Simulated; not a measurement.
# Ga36As35H2N slab: relaxing the atoms

Aim: for Ga36As35H2N slab, one run (relaxing the atoms).

Computed with an electronic-structure code (DFT PBE, scalar-relativistic, plane waves, PAW, unless a step's input says otherwise).

## Step 1: The system as given

It takes space group Pm (No. 6, monoclinic). Conventional cell: a = 11.489 Å, b = 12.186 Å, c = 24.294 Å, α = 90.00°, β = 90.00°, γ = 90.00°. Ga (site symmetry 1) has 2 As at 2.24 to 2.62 Å and 1 N at 2.27 Å and 1 H at 2.48 Å as nearest neighbours. Around N (site symmetry m) lie 2 H at 1.03 Å. Around Ga (site symmetry 1) lie 3 As at 2.14 to 2.57 Å. As (site symmetry m) has 3 Ga at 2.57 to 2.64 Å as nearest neighbours. As (site symmetry 1) is surrounded by 3 Ga at 2.57 to 2.64 Å. Around Ga (site symmetry m) lie 3 As at 2.14 to 2.57 Å. Only part of the 50 independent sites is listed.

As a file:

```
Ga N As H
1.0
    12.18592    0.00000    0.00000
     0.00000   11.48900    0.00000
     0.00000    0.00000   24.29387
Ga N As H
36 1 35 2
Direct
  0.01167 0.00875 0.67626
  0.00000 0.50000 0.67445
  0.32167 0.00875 0.67626
  0.33333 0.50000 0.67445
  0.66667 0.00000 0.67445
  0.66667 0.50000 0.67445
  0.16667 0.27608 0.59038
  0.16667 0.75000 0.60937
  0.50000 0.25000 0.60937
  0.50000 0.75000 0.60937
  0.83333 0.25000 0.60937
  0.83333 0.75000 0.60937
  0.00000 0.00000 0.52577
  0.00000 0.50000 0.52577
  0.33333 0.00000 0.52577
  0.33333 0.50000 0.52577
  0.66667 0.00000 0.52577
  0.66667 0.50000 0.52577
  0.16667 0.25000 0.44217
  0.16667 0.75000 0.44217
  0.50000 0.25000 0.44217
  0.50000 0.75000 0.44217
  0.83333 0.25000 0.44217
  0.83333 0.75000 0.44217
  0.00000 0.00000 0.35857
  0.00000 0.50000 0.35857
  0.33333 0.00000 0.35857
  0.33333 0.50000 0.35857
  0.66667 0.00000 0.35857
  0.66667 0.50000 0.35857
  0.16667 0.25000 0.29349
  0.16667 0.75000 0.29349
  0.50000 0.25000 0.29349
  0.50000 0.75000 0.29349
  0.83333 0.25000 0.29349
  0.83333 0.75000 0.29349
  0.16667 0.11315 0.69254
  0.16667 0.62500 0.70038
  0.50000 0.12500 0.70038
  0.50000 0.62500 0.70038
  0.83333 0.12500 0.70038
  0.83333 0.62500 0.70038
  0.33333 0.37500 0.60937
  0.33333 0.87500 0.60937
  0.66667 0.37500 0.60937
  0.66667 0.87500 0.60937
  0.00000 0.37500 0.60937
  0.00000 0.87500 0.60937
  0.16667 0.12500 0.52577
  0.16667 0.62500 0.52577
  0.50000 0.12500 0.52577
  0.50000 0.62500 0.52577
  0.83333 0.12500 0.52577
  0.83333 0.62500 0.52577
  0.33333 0.37500 0.44217
  0.33333 0.87500 0.44217
  0.66667 0.37500 0.44217
  0.66667 0.87500 0.44217
  0.00000 0.37500 0.44217
  0.00000 0.87500 0.44217
  0.16667 0.12500 0.35857
  0.16667 0.62500 0.35857
  0.50000 0.12500 0.35857
  0.50000 0.62500 0.35857
  0.83333 0.12500 0.35857
  0.83333 0.62500 0.35857
  0.33333 0.37500 0.26756
  0.33333 0.87500 0.26756
  0.66667 0.37500 0.26756
  0.66667 0.87500 0.26756
  0.00000 0.37500 0.26756
  0.00000 0.87500 0.26756
  0.16667 0.08282 0.73244
  0.16667 0.16198 0.65699
```

## Step 2: Relaxing the atoms: Ga36As35H2N slab, no spin

input.yaml reads:

```yaml
crystal:
  lattice:
    - [12.18592471, 0.0, 0.0]
    - [0.0, 11.489, 0.0]
    - [0.0, 0.0, 24.29387068]
  atoms:
    - { symbol: Ga, position: [0.01166667, 0.00875, 0.67626265] }
    - { symbol: "N", position: [0.16666667, 0.11314698, 0.69254473] }
    - { symbol: Ga, position: [0.0, 0.5, 0.67444737] }
    - { symbol: As, position: [0.16666667, 0.625, 0.70037984] }
    - { symbol: Ga, position: [0.32166667, 0.00875, 0.67626265] }
    - { symbol: As, position: [0.5, 0.125, 0.70037984] }
    - { symbol: Ga, position: [0.33333333, 0.5, 0.67444737] }
    - { symbol: As, position: [0.5, 0.625, 0.70037984] }
    - { symbol: Ga, position: [0.66666667, 0.0, 0.67444737] }
    - { symbol: As, position: [0.83333333, 0.125, 0.70037984] }
    - { symbol: Ga, position: [0.66666667, 0.5, 0.67444737] }
    - { symbol: As, position: [0.83333333, 0.625, 0.70037984] }
    - { symbol: Ga, position: [0.16666667, 0.27607663, 0.59038385] }
    - { symbol: As, position: [0.33333333, 0.375, 0.60936975] }
    - { symbol: Ga, position: [0.16666667, 0.75, 0.60936975] }
    - { symbol: As, position: [0.33333333, 0.875, 0.60936975] }
    - { symbol: Ga, position: [0.5, 0.25, 0.60936975] }
    - { symbol: As, position: [0.66666667, 0.375, 0.60936975] }
    - { symbol: Ga, position: [0.5, 0.75, 0.60936975] }
    - { symbol: As, position: [0.66666667, 0.875, 0.60936975] }
    - { symbol: Ga, position: [0.83333333, 0.25, 0.60936975] }
    - { symbol: As, position: [0.0, 0.375, 0.60936975] }
    - { symbol: Ga, position: [0.83333333, 0.75, 0.60936975] }
    - { symbol: As, position: [0.0, 0.875, 0.60936975] }
    - { symbol: Ga, position: [0.0, 0.0, 0.52576893] }
    - { symbol: As, position: [0.16666667, 0.125, 0.52576893] }
    - { symbol: Ga, position: [0.0, 0.5, 0.52576893] }
    - { symbol: As, position: [0.16666667, 0.625, 0.52576893] }
    - { symbol: Ga, position: [0.33333333, 0.0, 0.52576893] }
    - { symbol: As, position: [0.5, 0.125, 0.52576893] }
    - { symbol: Ga, position: [0.33333333, 0.5, 0.52576893] }
    - { symbol: As, position: [0.5, 0.625, 0.52576893] }
    - { symbol: Ga, position: [0.66666667, 0.0, 0.52576893] }
    - { symbol: As, position: [0.83333333, 0.125, 0.52576893] }
    - { symbol: Ga, position: [0.66666667, 0.5, 0.52576893] }
    - { symbol: As, position: [0.83333333, 0.625, 0.52576893] }
    - { symbol: Ga, position: [0.16666667, 0.25, 0.44216811] }
    - { symbol: As, position: [0.33333333, 0.375, 0.44216811] }
    - { symbol: Ga, position: [0.16666667, 0.75, 0.44216811] }
    - { symbol: As, position: [0.33333333, 0.875, 0.44216811] }
    - { symbol: Ga, position: [0.5, 0.25, 0.44216811] }
    - { symbol: As, position: [0.66666667, 0.375, 0.44216811] }
    - { symbol: Ga, position: [0.5, 0.75, 0.44216811] }
    - { symbol: As, position: [0.66666667, 0.875, 0.44216811] }
    - { symbol: Ga, position: [0.83333333, 0.25, 0.44216811] }
    - { symbol: As, position: [0.0, 0.375, 0.44216811] }
    - { symbol: Ga, position: [0.83333333, 0.75, 0.44216811] }
    - { symbol: As, position: [0.0, 0.875, 0.44216811] }
    - { symbol: Ga, position: [0.0, 0.0, 0.35856729] }
    - { symbol: As, position: [0.16666667, 0.125, 0.35856729] }
    - { symbol: Ga, position: [0.0, 0.5, 0.35856729] }
    - { symbol: As, position: [0.16666667, 0.625, 0.35856729] }
    - { symbol: Ga, position: [0.33333333, 0.0, 0.35856729] }
    - { symbol: As, position: [0.5, 0.125, 0.35856729] }
    - { symbol: Ga, position: [0.33333333, 0.5, 0.35856729] }
    - { symbol: As, position: [0.5, 0.625, 0.35856729] }
    - { symbol: Ga, position: [0.66666667, 0.0, 0.35856729] }
    - { symbol: As, position: [0.83333333, 0.125, 0.35856729] }
    - { symbol: Ga, position: [0.66666667, 0.5, 0.35856729] }
    - { symbol: As, position: [0.83333333, 0.625, 0.35856729] }
    - { symbol: Ga, position: [0.16666667, 0.25, 0.29348967] }
    - { symbol: As, position: [0.33333333, 0.375, 0.2675572] }
    - { symbol: Ga, position: [0.16666667, 0.75, 0.29348967] }
    - { symbol: As, position: [0.33333333, 0.875, 0.2675572] }
    - { symbol: Ga, position: [0.5, 0.25, 0.29348967] }
    - { symbol: As, position: [0.66666667, 0.375, 0.2675572] }
    - { symbol: Ga, position: [0.5, 0.75, 0.29348967] }
    - { symbol: As, position: [0.66666667, 0.875, 0.2675572] }
    - { symbol: Ga, position: [0.83333333, 0.25, 0.29348967] }
    - { symbol: As, position: [0.0, 0.375, 0.2675572] }
    - { symbol: Ga, position: [0.83333333, 0.75, 0.29348967] }
    - { symbol: As, position: [0.0, 0.875, 0.2675572] }
    - { symbol: H, position: [0.16666667, 0.08282024, 0.7324428] }
    - { symbol: H, position: [0.16666667, 0.16198141, 0.65698933] }
scf:
  occupations: { method: gaussian, width: 0.03 }
output:
  forces: true
  write_density: true
  write_potential: true
  elf: true
  volumetric_format: npy
hamiltonian:
  xc: pbe
efield:
  axis: 3
  dipole_correction: true
kpoints:
  mp_grid: { grid: [2, 2, 1] }
relax:
  f_tol: 0.02
  constraints:
    - { sites: [48, 49, 50, 51, 52, 53, 54, 55, 56, 57, 58, 59, 60, 61, 62, 63, 64, 65, 66, 67, 68, 69, 70, 71] }
```

The run is started by

```sh
dft run input.yaml --threads 16 --pin off --max-ram 30720MiB --backend cpu --events-out ev --progress --plain --runs-dir out
```

What it wrote:

```text
Warning: RAYON_NUM_THREADS=16 ignored (pool sized by the plan → 16); use --threads N
Engine: dft, x86_64-unknown-linux-gnu
Pseudopotentials: kind: paw
Pseudopotential: Ga, paw, valence charge 13, recommended cutoff 420 eV (normal), Ga.paw
Pseudopotential: N, paw, valence charge 5, recommended cutoff 420 eV (normal), N.paw
Pseudopotential: As, paw, valence charge 15, recommended cutoff 420 eV (normal), As.paw
Pseudopotential: H, paw, valence charge 1, recommended cutoff 420 eV (normal), H.paw
Functional definition: PBE
  parameter kappa = 0.804
  parameter beta = 0.06672455060314922
  exchange = pbe_x(kappa = kappa, mu = beta*pi^2/3)
  correlation = pbe_c(beta = beta)
Crystal: 74 atoms, lattice volume = 3401.241 Å³
Basis set: ecut = 420 eV, 66499 PW (Γ), exchange–correlation on 180×160×360 points (8 copies of the dense FFT grid, shifted against one another)
Bands: 600, of which v1, the nominal top of the filled ones, is band 500 counted from 1 (499 counted from 0)
Symmetry: 2 space group operations
Space group: Pm (ITA 6), of the structure as read, at distance tolerance 1.5e-4 Å
k-points: 4
Non-local potential: Ga, projectors of the file, l = 0: 2, l = 1: 2, l = 2: 3, l = 3: 1
Non-local potential: N, projectors of the file, l = 0: 2, l = 1: 2, l = 2: 1
Non-local potential: As, projectors of the file, l = 0: 2, l = 1: 2, l = 2: 3, l = 3: 1
Non-local potential: H, projectors of the file, l = 0: 2, l = 1: 1
PAW form: soft (Blöchl's): semilocal exchange-correlation on the pseudo side does not see the compensation charge
PAW one-centre angular grid: Ga, 590 points (default); XC on 64 Gauss nodes
PAW one-centre angular grid: N, 110 points (default); XC on 64 Gauss nodes
PAW one-centre angular grid: As, 590 points (default); XC on 64 Gauss nodes
PAW one-centre angular grid: H, 110 points (default); XC on 64 Gauss nodes
Initial density: superposition of atomic densities (neutral atoms: chi_scale 0, normalization atom), corrected by the library's trained network
Initial wavefunctions: pseudopotential atomic-orbital guess
Functional: x = pbe(κ = 0.804, μ = 0.2195149727645171), c = pbe(β = 0.06672455060314922)
SCF iter   1: F=—  HF=-306572.909117 eV  |F-HF|=—  |Δ(HF+E_count)|=         —  Δρ=2.83e-3  dr2=1.06e0  ethr=1.77e-3  p=0.160 e·Å  D=8.50e-3 V/Å  ΔV_dip=-0.21 eV  dr2_dipole=1.98e-1  V_vac-E_F(+/−)=4.13/4.34 eV  ⟨swp⟩=6.0  Hψ=9292  notcnv=0  defer=155
efield: sawtooth ramp at fractional position 0.9500 (placed from the atoms, in the widest stretch of the axis that holds none; the zero of the levels goes with the place), width 0.1000; the density the first Hamiltonian is built on has a dipole p = 0.160 e·Å; the dipole correction subtracts the counter field D = 8.50e-3 V/Å, which shifts the + side's vacuum level by -0.21 eV against the − side's; the planar-averaged density in the ramp window peaks in size at 1.9e-5 e/Å³
preconditioner: auto → LDOS  [insulator: Δε(μ)=0.048 eV  Ē_g=13.977 eV  σ=0.030 eV  W_gap=0.75  n_scr=632 (ndim 8)  ℏωp=16.2 eV  f_vac=0.484  D(μ)=10.04/eV (n_scr^D=20)  ε∞_Penn≈2.3  β→1.0]
SCF iter   2: F=—  HF=-306572.969226 eV  |F-HF|=—  |Δ(HF+E_count)|=   6.01e-2  Δρ=2.61e-3  dr2=1.47e0  ethr=1.06e-4  p=0.419 e·Å  D=2.23e-2 V/Å  ΔV_dip=-0.54 eV  dr2_dipole=9.93e-2  V_vac-E_F(+/−)=4.15/4.70 eV  ⟨swp⟩=3.0  Hψ=4121  notcnv=0  defer=369
SCF iter   3: F=—  HF=-306572.812066 eV  |F-HF|=—  |Δ(HF+E_count)|=   1.57e-1  Δρ=1.32e-3  dr2=3.21e-1  ethr=1.06e-4  p=0.261 e·Å  D=1.39e-2 V/Å  ΔV_dip=-0.34 eV  dr2_dipole=5.69e-3  V_vac-E_F(+/−)=4.04/4.38 eV  ⟨swp⟩=4.2  Hψ=3397  notcnv=0  defer=369
SCF iter   4: F=—  HF=-306572.770006 eV  |F-HF|=—  |Δ(HF+E_count)|=   4.21e-2  Δρ=6.97e-4  dr2=5.68e-2  ethr=3.21e-5  p=0.343 e·Å  D=1.83e-2 V/Å  ΔV_dip=-0.44 eV  dr2_dipole=1.24e-3  V_vac-E_F(+/−)=4.06/4.50 eV  ⟨swp⟩=2.0  Hψ=3162  notcnv=0  defer=372
[... 146 lines left out ...]
    - { symbol: Ga, position: [0.8359626200416754, 0.2509339482987406, 0.6146237543759306] }
    - { symbol: As, position: [0.0073768355435134166, 0.36822412947950955, 0.6112031712597293] }
    - { symbol: Ga, position: [0.8354234223481831, 0.7564837333510919, 0.6157620303769068] }
    - { symbol: As, position: [0.005156076511360612, 0.8817416776351665, 0.6100167442055974] }
    - { symbol: Ga, position: [0.0005460172941808251, 0.0012331390602179973, 0.5247975677523246] }
    - { symbol: As, position: [0.16666666666666663, 0.12639175705290745, 0.5239690662848465] }
    - { symbol: Ga, position: [0.0012469054355107845, 0.4991855932700258, 0.5279229016458459] }
    - { symbol: As, position: [0.16666666666666663, 0.6260932450694706, 0.5262848491241868] }
    - { symbol: Ga, position: [0.3327873160391526, 0.0012331390602179973, 0.5247975677523246] }
    - { symbol: As, position: [0.4993512752723526, 0.12791531512700718, 0.5280434719474679] }
    - { symbol: Ga, position: [0.33208642789782267, 0.4991855932700258, 0.5279229016458459] }
    - { symbol: As, position: [0.49806734084058213, 0.6292529567113063, 0.5297171171487932] }
    - { symbol: Ga, position: [0.6666666666666667, 0.0031835479863715982, 0.5269951853580972] }
    - { symbol: As, position: [0.8339820580609809, 0.12791531512700718, 0.5280434719474679] }
    - { symbol: Ga, position: [0.6666666666666667, 0.5041427939991975, 0.5281430957083081] }
    - { symbol: As, position: [0.8352659924927512, 0.6292529567113063, 0.5297171171487932] }
    - { symbol: Ga, position: [0.16666666666666663, 0.25577473231493303, 0.4432280882158303] }
    - { symbol: As, position: [0.3341565023673711, 0.3786664689789901, 0.44319931111239314] }
    - { symbol: Ga, position: [0.16666666666666663, 0.7538677119504709, 0.44368952975419973] }
    - { symbol: As, position: [0.33412802028429295, 0.8766748946365525, 0.442303764398808] }
    - { symbol: Ga, position: [0.5006396823604472, 0.25390081631741274, 0.44469688506001226] }
    - { symbol: As, position: [0.6666666666666667, 0.38017881432842626, 0.44387907328002374] }
    - { symbol: Ga, position: [0.5002482617214582, 0.7522142239298394, 0.4447730209335448] }
    - { symbol: As, position: [0.6666666666666667, 0.8777445463254715, 0.44373229396084485] }
    - { symbol: Ga, position: [0.832693650972886, 0.25390081631741274, 0.44469688506001226] }
    - { symbol: As, position: [-0.0008231690340377476, 0.3786664689789901, 0.44319931111239314] }
    - { symbol: Ga, position: [0.8330850716118751, 0.7522142239298394, 0.4447730209335448] }
    - { symbol: As, position: [-0.0007946869509595863, 0.8766748946365525, 0.442303764398808] }
    - { symbol: Ga, position: [1.6666666726110897e-9, 0.0, 0.3585672899999999] }
    - { symbol: As, position: [0.16666666666666663, 0.12499999999999999, 0.3585672899999999] }
    - { symbol: Ga, position: [1.6666666726110897e-9, 0.49999999999999994, 0.3585672899999999] }
    - { symbol: As, position: [0.16666666666666663, 0.625, 0.3585672899999999] }
    - { symbol: Ga, position: [0.3333333316666667, 0.0, 0.3585672899999999] }
    - { symbol: As, position: [0.5000000016666666, 0.12499999999999999, 0.3585672899999999] }
    - { symbol: Ga, position: [0.3333333316666667, 0.49999999999999994, 0.3585672899999999] }
    - { symbol: As, position: [0.5000000016666666, 0.625, 0.3585672899999999] }
    - { symbol: Ga, position: [0.6666666666666667, 0.0, 0.3585672899999999] }
    - { symbol: As, position: [0.8333333316666667, 0.12499999999999999, 0.3585672899999999] }
    - { symbol: Ga, position: [0.6666666666666667, 0.49999999999999994, 0.3585672899999999] }
    - { symbol: As, position: [0.8333333316666667, 0.625, 0.3585672899999999] }
    - { symbol: Ga, position: [0.16666666666666663, 0.24999999999999997, 0.29348967] }
    - { symbol: As, position: [0.3333333316666667, 0.3749999999999999, 0.2675572] }
    - { symbol: Ga, position: [0.16666666666666663, 0.7499999999999998, 0.29348967] }
    - { symbol: As, position: [0.3333333316666667, 0.8749999999999999, 0.2675572] }
    - { symbol: Ga, position: [0.5000000016666666, 0.24999999999999997, 0.29348967] }
    - { symbol: As, position: [0.6666666666666667, 0.3749999999999999, 0.2675572] }
    - { symbol: Ga, position: [0.5000000016666666, 0.7499999999999998, 0.29348967] }
    - { symbol: As, position: [0.6666666666666667, 0.8749999999999999, 0.2675572] }
    - { symbol: Ga, position: [0.8333333316666667, 0.24999999999999997, 0.29348967] }
    - { symbol: As, position: [1.6666666726110897e-9, 0.3749999999999999, 0.2675572] }
    - { symbol: Ga, position: [0.8333333316666667, 0.7499999999999998, 0.29348967] }
    - { symbol: As, position: [1.6666666726110897e-9, 0.8749999999999999, 0.2675572] }
    - { symbol: H, position: [0.16666666666666663, -0.07748666593458532, 0.7354201649412702] }
    - { symbol: H, position: [0.16666666666666663, 0.05725961788187416, 0.7583246303002003] }
```

It took 18 min on 16 threads of Intel Xeon Platinum 8488C (Sapphire Rapids), shared host; peak memory 20 GiB.

Step by step:

```csv
step,energy from step 1 (eV/cell),largest force component (eV/Å)
1,0.0000,4.6001
2,-3.8546,4.0926
3,-5.1415,2.2003
4,-5.6278,1.6527
5,-5.9448,0.8669
6,-6.1666,0.5631
7,-6.3268,0.4228
8,-6.4738,0.4464
9,-6.6169,0.3905
10,-6.7406,0.4183
11,-6.8346,0.2199
12,-6.9070,0.4572
13,-6.9693,0.3912
14,-7.0146,0.4165
15,-7.0487,0.4437
16,-7.0726,0.3924
17,-7.0881,0.3588
18,-7.0792,0.4720
19,-7.0960,0.0820
20,-7.0980,0.0331
21,-7.0983,0.0150
```

Step 1 is the start. Step 18 was tried and not accepted.

The cell repeats along c, and a dipole correction in the vacuum removes the field between the copies.

Atoms 49, 50, 51, 52, 53, 54, 55, 56, 57, 58, 59, 60, 61, 62, 63, 64, 65, 66, 67, 68, 69, 70, 71, 72, counted from 1, stay fixed.

Density in a lattice plane of the grid's cell (edges 11.49 and 24.29 Å, at 0.167 of the third edge), which holds N and As and Ga and H.

Ten even steps from ' ' (0.00 e/Å³) to '@' (32.31 e/Å³):
```
                        
                        
                        
                        
                        
                ++      
                        
      ..          **    
                        
                        
      @@          @@    
                        
  ....        ....      
      @@          @@    
                        
                        
                        
                        
                        
                        
```
Columns run along the first of these edges and rows up along the second, over one cell in 12 and 20 even steps from the bottom left corner. Atoms in the plane (fractional): N at (0.01, 0.72), As at (0.64, 0.70), Ga at (0.22, 0.62), Ga at (0.75, 0.61), As at (0.13, 0.52), As at (0.63, 0.53), Ga at (0.26, 0.44), Ga at (0.75, 0.44), As at (0.12, 0.36), As at (0.63, 0.36), Ga at (0.25, 0.29), Ga at (0.75, 0.29), H at (0.92, 0.74), H at (0.06, 0.76).

ELF in the same plane.

Ten even steps from '0' (0.00) to '9' (0.98):
```
000000000000
000000000000
000000000000
160000013100
790000278809
840100352703
034220046320
012120012020
267500356500
366500366500
012020002020
167320167320
444400444400
044120044120
002230002230
000000000000
000000000000
000000000000
000000000000
000000000000
```
Columns run along the first of these edges and rows up along the second, over one cell in 12 and 20 even steps from the bottom left corner. Atoms in the plane (fractional): N at (0.01, 0.72), As at (0.64, 0.70), Ga at (0.22, 0.62), Ga at (0.75, 0.61), As at (0.13, 0.52), As at (0.63, 0.53), Ga at (0.26, 0.44), Ga at (0.75, 0.44), As at (0.12, 0.36), As at (0.63, 0.36), Ga at (0.25, 0.29), Ga at (0.75, 0.29), H at (0.92, 0.74), H at (0.06, 0.76).

Both are smooth fields of the valence electrons: close to the nuclei they are not physical.

Maxima of ELF outside the ion cores: 1.00 at H; 0.89 on the N–Ga line, 0.7 Å from N; 0.89 beside As, off the lines to its neighbours, 1.4 Å from As.

## Step 3: Summary of results

```
step  energy (eV)  gap on the mesh (eV)    time
   2  -306579.856                  0.00  18 min
```

The values hold for the settings typed; their convergence was not tested in this session.
